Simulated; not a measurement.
## Which arrangement of a defect in cubic perovskite CsCaF3 is lowest?

Calculated with an electronic-structure code (density functional theory, PAW, plane waves); no spin–orbit coupling unless a column names it. Supercell Cs6CuCa8F24, charge −1, a = 8.989 Å, b = 8.989 Å, c = 8.989 Å, α = 90.00°, β = 90.00°, γ = 90.00°, the single k point (¼, ¼, ¼) without its symmetry partners. All starts hold the same atoms, so total energies compare directly. Each was relaxed with PBEsol in a fixed cell; other functionals are single points on PBEsol atoms.

Starts (places in fractions of the cell):
- start 1: Cu started on a Cs site and a Cs vacancy, 4.49 Å apart on the ideal sites at (0.500, 0.500, 0.500; 0.000, 0.500, 0.500)
- start 2: Cu started on a Cs site and a Cs vacancy, 6.36 Å apart on the ideal sites at (0.500, 0.500, 0.500; 0.000, 0.000, 0.500)
- start 3: Cu started on a Cs site and a Cs vacancy, 7.78 Å apart on the ideal sites at (0.500, 0.500, 0.500; 0.000, 0.000, 0.000)

Question: Which start is likely to end lowest, and by about how much?

Answer: PBEsol: start 1, by 0.01 eV over the next; r²SCAN: start 2, by 0.03 eV over the next; HSE06: start 2, by 0.02 eV over the next.

```csv
start,PBEsol energy above the lowest (eV),r²SCAN energy above the lowest (eV),HSE06 energy above the lowest (eV),"moment (μB; PBEsol, HSE06)",nearest atoms at the end (Å)
start 1,0.00,0.03,0.03,0 (no spin),"F 1.87, F 1.87, F 2.44, F 2.44"
start 2,0.02,0.00,0.00,0 (no spin),"F 1.88, F 1.88, F 2.45, F 2.45"
start 3,0.01,0.03,0.02,0 (no spin),"F 1.88, F 1.88, F 2.45, F 2.45"
```

The functionals order the lowest ends differently, within small differences. The two lowest structures lie within 0.02 eV by HSE06, inside the errors of such a cell. In start 1 the two lie half a cell apart, so each meets a partner on both sides. In start 1, start 2, start 3 an atom moved over 1.2 Å, so the end is another structure than the start's name says.

Nearest atoms count from the first placed atom, else from the first vacant site. Each end is a point of small forces, not tested as a minimum, and a lower structure may exist that no start reached. The ideal cubic host may itself distort, and open points of one kind can be equal by symmetry.

Wall-clock times with 39 atoms in the input: r2SCAN single point (3 runs), 11 to 29 s each; PBEsol relaxation (3 runs), 36 to 92 s each; HSE06 single point (3 runs), 58 s to 2.6 min each. They ran on 8 threads of various Arm Neoverse and Intel Xeon processors. Launch command: `dft run in.yaml --threads 8 --pin off --max-ram 13300MiB --runs-dir r --events-out ev --progress --plain`. The times give a sense of scale, and aren't a controlled comparison. The machines were shared, so the times are rough. The program was a development build.
